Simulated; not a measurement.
## Structure optimisation: cobalt, fcc

Computed with an electronic-structure code, DFT, revPBE, plane waves (420 eV) with PAW, scalar-relativistic. The PAW files were generated under PBE, with cores re-solved for the functional.

k-point mesh 15×15×15, Fermi-Dirac smearing 0.05 eV, starting moments 1.70 μB. Cell and atoms relax.

Starting structure:

```yaml
crystal:
  lattice:
    - [0.00000, 1.76910, 1.76910]
    - [1.76910, 0.00000, 1.76910]
    - [1.76910, 1.76910, 0.00000]
  atoms:
    - { symbol: Co, position: [0.00000, 0.00000, 0.00000] }
```

**Question.** What cell does the relaxation end in?

**Answer.** Fm-3m (spin ignored) with a = 3.545 Å; 11.14 Å³ per atom against 11.07 at the start (0.6 %).

**Question.** How much energy does the relaxation gain?

**Answer.** 0.2 meV per atom.

**Question.** Which magnetic state does it end in?

**Answer.** ferromagnetic, net 1.68 μB per atom; moments 1.75 μB.

Timing: the revPBE relaxation behind this took 8.3 s of wall time on 2 threads (processor not recorded). The program was a development build.
